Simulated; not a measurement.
## Gaps and volumes of ordered (Zr,Sn)O2 (monoclinic HfO2)

Small ordered supercells, each relaxed with r2SCAN in a PAW code; x is the share of Sn. They stand for particular orderings, not for the random alloy. All cells are spin-unpolarised, without nuclear motion, and some may be hypothetical.

- Zr3SnO8 (P1, 12 atoms): space group P1 (No. 1), triclinic; conventional cell a = 5.121 Å, b = 5.163 Å, c = 5.425 Å, α = 96.9°, β = 90.3°, γ = 91.9°, 11.86 Å³ an atom. Around Zr lie 7 O at 2.03–2.46 Å; around Zr lie 7 O at 2.03–2.31 Å; around Zr lie 7 O at 2.05–2.35 Å; around Sn lie 6 O at 2.02–2.20 Å; around O lie 3 Zr at 2.13–2.35 Å and 1 Sn at 2.20 Å; around O lie 3 Zr at 2.06–2.19 Å; around O lie 1 Sn at 2.08 Å and 3 Zr at 2.14–2.46 Å; around O lie 1 Sn at 2.05 Å and 3 Zr at 2.19–2.44 Å (further sites aren't listed).
- ZrSnO4 (P2_1, 12 atoms): space group P2_1 (No. 4), monoclinic; a = 5.157 Å, b = 5.009 Å, c = 5.548 Å, β = 94.3° in the conventional setting, 11.91 Å³ an atom. Around Zr lie 7 O at 2.02–2.56 Å; around Sn lie 6 O at 2.02–2.12 Å; around O lie 2 Zr at 2.05–2.06 Å and 1 Sn at 2.12 Å; around O lie 2 Sn at 2.05–2.11 Å and 2 Zr at 2.44–2.56 Å; around O lie 2 Sn at 2.02–2.08 Å and 1 Zr at 2.21 Å; around O lie 2 Zr at 2.02–2.07 Å and 1 Sn at 2.11 Å.
- ZrSnO4 (Pc, 12 atoms): space group Pc (No. 7), monoclinic; conventional cell a = 5.160 Å, b = 5.027 Å, c = 5.488 Å, β = 94.9°, 11.82 Å³ an atom. Zr has 7 O at 2.02–2.43 Å; Sn has 6 O at 2.01–2.24 Å; O has 1 Sn at 2.03 Å and 2 Zr at 2.04–2.23 Å; O has 2 Sn at 2.07–2.24 Å and 2 Zr at 2.19–2.43 Å; O has 1 Sn at 2.01 Å and 2 Zr at 2.02–2.20 Å; O has 2 Sn at 2.03–2.09 Å and 1 Zr at 2.15 Å.
- ZrSn3O8 (P2, 12 atoms): the symmetry is P2 (No. 3, monoclinic); a = 4.826 Å, b = 5.724 Å, c = 5.230 Å, β = 91.1° in the conventional setting, 12.04 Å³ an atom. Zr has 6 O at 2.04–2.20 Å; Sn has 6 O at 2.04–2.12 Å; Sn has 6 O at 2.05–2.12 Å; Sn has 6 O at 2.02–2.11 Å; O has 1 Zr at 2.04 Å and 2 Sn at 2.05–2.11 Å; O has 2 Sn at 2.04–2.12 Å and 1 Zr at 2.09 Å; O has 3 Sn at 2.05–2.12 Å; O has 2 Sn at 2.02–2.05 Å and 1 Zr at 2.20 Å.

d is direct, i indirect.
```csv
cell,x,volume (Å³/atom),"gap, r2SCAN (eV)","gap, HSE06 (eV)","gap, PBE0 (eV)"
"Zr3SnO8 (P1, 12 atoms)",0.250,11.86,"4.06 i ((0.271, 0, 0.052) → Z)","5.12 i ((0.271, 0, 0.052) → Z)","5.88 i ((0.271, 0, 0.052) → Z)"
"ZrSnO4 (P2_1, 12 atoms)",0.500,11.91,3.78 i (Γ–Z (0.59) → Γ),4.81 i (Γ–Z (0.59) → Γ),5.55 i (Γ–Z (0.59) → Γ)
"ZrSnO4 (Pc, 12 atoms)",0.500,11.82,3.75 i (Y₂ → Γ),4.79 i (Y₂ → Γ),5.54 i (Y₂ → Γ)
"ZrSn3O8 (P2, 12 atoms)",0.750,12.04,"3.13 i ((0.094, 0.370, 0) → Γ)","4.19 i ((0.094, 0.370, 0) → Γ)","4.92 i ((0.094, 0.370, 0) → Γ)"
```

Spin-orbit coupling is left out.

Where an edge lies off the special points, it is a point of the mesh or the k point where a search put PBE's edge or least direct gap, reused for the other functionals, whose own edges may lie a little apart.

Coordinates of k points refer to the reciprocal vectors of the primitive cell of the runs.

The meshes of the hybrids are coarse, so their gaps aren't converged to the digits shown.

Wall-clock times with 12 atoms in the input: r2SCAN single point (4 runs), 3.8 to 14 s each; PBE band structure (4 runs), 5.3 to 10 s each; r2SCAN relaxation (4 runs), 20 to 37 s each; PBE0 single point (4 runs), 73 s to 1.7 min each; HSE06 single point (4 runs), 87 s to 1.7 min each; PBE relaxation (4 runs), 39 s to 3.4 min each. They ran on one NVIDIA H100 GPU, with 2 threads of AMD EPYC 7R13 (Zen 3). This isn't a like-for-like benchmark. The hosts were shared, and the program was a development build.
